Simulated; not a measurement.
All numbers below come from DFT PBE, scalar-relativistic, plane waves, PAW. Settings: cutoff 420 eV, Γ-centred meshes spaced at most about 0.3 Å⁻¹, and about 0.25 Å⁻¹ or finer for metals (2π included), Gaussian smearing. No spin polarisation.

Each guess is relaxed in cell and atoms at zero pressure, on a coarse mesh first where it starts far from rest and then on a converged one. The steps can't lower the symmetry of the start, but it can rise. Energies are static (0 K, no zero-point motion).

Two unrelaxed guesses for ScAl2P3:

A.

```yaml
crystal:
  lattice:
    - [3.84157, 0.00000, 0.00000]
    - [0.00000, 3.84157, 0.00000]
    - [0.00000, 0.00000, 8.51377]
  atoms:
    - { symbol: Sc, position: [0.00000, 0.00000, 0.90404] }
    - { symbol: Al, position: [0.00000, 0.00000, 0.18356] }
    - { symbol: Al, position: [0.50000, 0.50000, 0.64399] }
    - { symbol: P, position: [0.00000, 0.00000, 0.68117] }
    - { symbol: P, position: [0.00000, 0.50000, 0.02485] }
    - { symbol: P, position: [0.50000, 0.00000, 0.02485] }
```

B.

```yaml
crystal:
  lattice:
    - [2.96936, -5.12628, 0.00000]
    - [2.96936, 5.12628, 0.00000]
    - [-0.02097, 0.00000, 3.43260]
  atoms:
    - { symbol: Sc, position: [0.00000, 0.00000, 0.00000] }
    - { symbol: Al, position: [0.66400, 0.33600, 0.00000] }
    - { symbol: Al, position: [0.33600, 0.66400, 0.00000] }
    - { symbol: P, position: [0.50000, 0.50000, 0.50000] }
    - { symbol: P, position: [0.00000, 0.50000, 0.50000] }
    - { symbol: P, position: [0.50000, 0.00000, 0.50000] }
```

Question: Which guess leads to the lower structure, and by how much?

Answer: A ends lower, by 0.32 eV/atom. A: P4mm at 20.9 Å³/atom → P4mm at 18.8 Å³/atom; B: C2/m at 17.4 Å³/atom → P6/mmm at 18.4 Å³/atom. Counting P atoms around Al and Sc (those within 1.25 times the shortest such distance or 1.15 times the sum of covalent radii, 1.27 where that leaves under three; the shortest distance is added where it exceeds 1.18 times the sum of covalent radii; a slash parts the counts of unlike sites), the end of A has Sc 5, Al 4/5 and the end of B has Sc 12 from 3.5 Å, Al 6. End of A. Conventional cell: a = 3.663 Å, c = 8.405 Å. Around Sc lie 5 P at 2.58–2.66 Å; Al on its first site is surrounded by 1 P at 2.28 Å and 4 P at 2.44 Å; around P on a site of symmetry 4mm lie 1 Al at 2.28 Å, 1 Sc at 2.58 Å and 4 Al at 2.66 Å; 2 more sites not described. End of B. Conventional cell: a = 6.030 Å, c = 3.498 Å. Around Sc lie 6 Al at 3.48 Å, 12 P at 3.49 Å and 2 Sc at 3.50 Å; around Al lie 6 P at 2.47 Å, 5 Al at 3.48–3.50 Å and 3 Sc at 3.48 Å; P has 4 Al at 2.47 Å, 4 P at 3.02 Å, 4 Sc at 3.49 Å and 2 P at 3.50 Å.

Ends held by symmetry can be saddle points. Neither end is the lowest form computed: that has space group P-4m2 (No. 115) and lies 242 meV/atom below the better end. Some candidate types were left out of the draw beforehand, so a known form may be missing.
